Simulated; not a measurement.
Theory: DFT PBE, scalar-relativistic, plane waves, PAW. All cells share a 420 eV cutoff and Γ-centred k meshes spaced at most about 0.3 Å⁻¹ (about 0.25 or finer for metals, 2π included). Collinear spin in cells that started with moments and kept them past the coarse steps, no spin elsewhere.

These are static total energies at zero pressure.

Two forms of TaF₃ were relaxed alike.

1. (no spin)

```cif
data_structure
_symmetry_space_group_name_H-M 'P6/mmm'
_symmetry_Int_Tables_number 191
_cell_length_a 4.3320
_cell_length_b 4.3320
_cell_length_c 2.9110
_cell_angle_alpha 90.000
_cell_angle_beta 90.000
_cell_angle_gamma 120.000
_cell_volume 47.31
loop_
_atom_site_label
_atom_site_type_symbol
_atom_site_symmetry_multiplicity
_atom_site_Wyckoff_symbol
_atom_site_fract_x
_atom_site_fract_y
_atom_site_fract_z
_atom_site_occupancy
Ta1 Ta 1 b 0.00000 0.00000 0.50000 1
F1 F 3 g 0.50000 0.00000 0.50000 1
```

2. (site moments Ta 0.9 μB)

```cif
data_structure
_symmetry_space_group_name_H-M 'R-3m:H'
_symmetry_Int_Tables_number 166
_cell_length_a 6.1577
_cell_length_b 6.1577
_cell_length_c 6.4944
_cell_angle_alpha 90.000
_cell_angle_beta 90.000
_cell_angle_gamma 120.000
_cell_volume 213.26
loop_
_atom_site_label
_atom_site_type_symbol
_atom_site_symmetry_multiplicity
_atom_site_Wyckoff_symbol
_atom_site_fract_x
_atom_site_fract_y
_atom_site_fract_z
_atom_site_occupancy
Ta1 Ta 3 b 0.00000 0.00000 0.50000 1
F1 F 9 e 0.66667 0.83333 0.33333 1
```

Problem. Which would you expect to be lower, and how large is the difference?

Solution. Cell 2 is lower, by 0.48 eV/atom. Cell 1 has space group P6/mmm (No. 191), 11.8 Å³/atom and no gap on its mesh; cell 2 has space group R-3m (No. 166), 17.8 Å³/atom and no gap. Their magnetic states differ too, which can make part of the margin. The lower one is the more open, so pressure narrows the difference. In cell 1, Ta is surrounded by 6 F at 2.17 Å and 2 Ta at 2.91 Å; around F lie 2 Ta at 2.17 Å and 4 F at 2.17 Å. In cell 2, Ta is surrounded by 6 F at 2.08 Å; F is surrounded by 2 Ta at 2.08 Å. Both come from invented guesses. The part of the Crystallography Open Database at hand lists TaF3 in space group No. 221, which no cell shown has.

Spin–orbit coupling, which can matter for Ta, is left out. The magnetic state reached may not be the lowest. Cells relaxed within their symmetry can be saddle points. Some types were kept out of the candidates beforehand, so the set may lack a known form.

The preference for cell 2 most probably comes from how the fluorides are packed around Ta. In cell 1 the six F neighbours form a flat hexagon, which forces F–F contacts of 2.17 Å, as short as the Ta–F bonds themselves. That is far too close for closed-shell fluoride ions, so Pauli and electrostatic repulsion are severe. The Ta chains at 2.91 Å allow direct d–d overlap along the axis, but any bonding gained there evidently doesn't repay the crowding.

Cell 2 instead spreads the six F over an octahedron and joins the octahedra through shared corners with linear Ta–F–Ta bridges. This is the ReO₃ network, flattened along a threefold axis, so the winner keeps the connectivity of the cubic form known for TaF₃. Its missing gap fits a partly filled t₂g band of d² Ta(III), broadened through F 2p. That partial filling might also favour the trigonal strain, but without the undistorted cubic cell the comparison doesn't show that the flattening lowers the energy.

Run times: of two of the runs behind this (PBE cell relaxation; inputs of 4 atoms), the shorter took 33 s of wall time and the longer 92 s, on one thread of Intel Xeon 6975P-C (Granite Rapids). Launch command: `dft run input.yaml --threads 1 --pin off --max-ram 2560MiB --backend cpu --events-out ev --progress --plain --runs-dir out`. The hosts were shared, and the program was a development build.
